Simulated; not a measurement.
Relaxed sheet of LuSeBr:

```yaml
crystal:
  lattice:
    - [3.87011, 0.00000, 0.00000]
    - [-1.93505, 3.35161, 0.00000]
    - [0.00000, 0.00000, 32.00000]
  periodic: [true, true, false]
  atoms:
    - { symbol: Lu, position: [0.00000, 0.00000, 0.50446] }
    - { symbol: Se, position: [0.33333, 0.66667, 0.55209] }
    - { symbol: Br, position: [0.33333, 0.66667, 0.44345] }
```

The calculation used DFT PBE+D3(BJ), scalar-relativistic, plane waves, PAW. Cutoff 420 eV; k points 9×9×1 on the computed 3-atom cell (Γ-centred); Gaussian smearing, width 0.02 eV; no spin polarisation. No periodic images along c.

Atoms relax at each strain; gaps are the least on the k mesh and, where one was run, the band path; stress is positive in compression. Unstrained, the thickness is 3.477 Å; its gap was read on the k mesh alone and doesn't compare with the rows, so it is left out.

**Question.** How does it respond to biaxial strain?

**Answer.** 
| strain (%) | ΔE (meV/cell) | σxx (N/m) | σyy (N/m) | gap | thickness (Å) |
| --- | --- | --- | --- | --- | --- |
| -4 | 96.5 | 3.23 | 3.23 | 1.95 eV | 3.551 |
| -2 | 23.1 | 1.49 | 1.49 | 2.18 eV | 3.514 |
| +2 | 22.0 | -1.30 | -1.30 | 2.45 eV | 3.444 |
| +4 | 84.4 | -2.41 | -2.41 | 2.41 eV | 3.414 |
| +7 | 245.2 | -3.80 | -3.80 | 2.34 eV | 3.375 |

Spin-orbit coupling is left out, which matters for the bands of heavy elements. The sheet is a generated trial structure of the 1H type, which may not exist.

The stresses at ±2 % give slopes of 70 (xx) and 70 N/m (yy), which are C11 + C12 and C22 + C12 of the sheet. The energy agrees: (ΔE₊ + ΔE₋)/(ε²·A) with A = 12.97 Å² is 139 N/m, against their sum of 139 N/m.

Wall time of the runs with 3 atoms in the input, where recorded: PBE+D3(BJ) cell relaxation, 14 s; PBE+D3(BJ) relaxation (5 runs), 21 to 34 s each. They ran on 4 threads of Arm Neoverse V1. Launch command: `dft run input.yaml --threads 4 --pin off --max-ram 10240MiB --backend cpu --events-out ev --progress --plain --runs-dir out`. The times give a sense of scale, and aren't a controlled comparison. The hosts were shared, and the program was a development build.
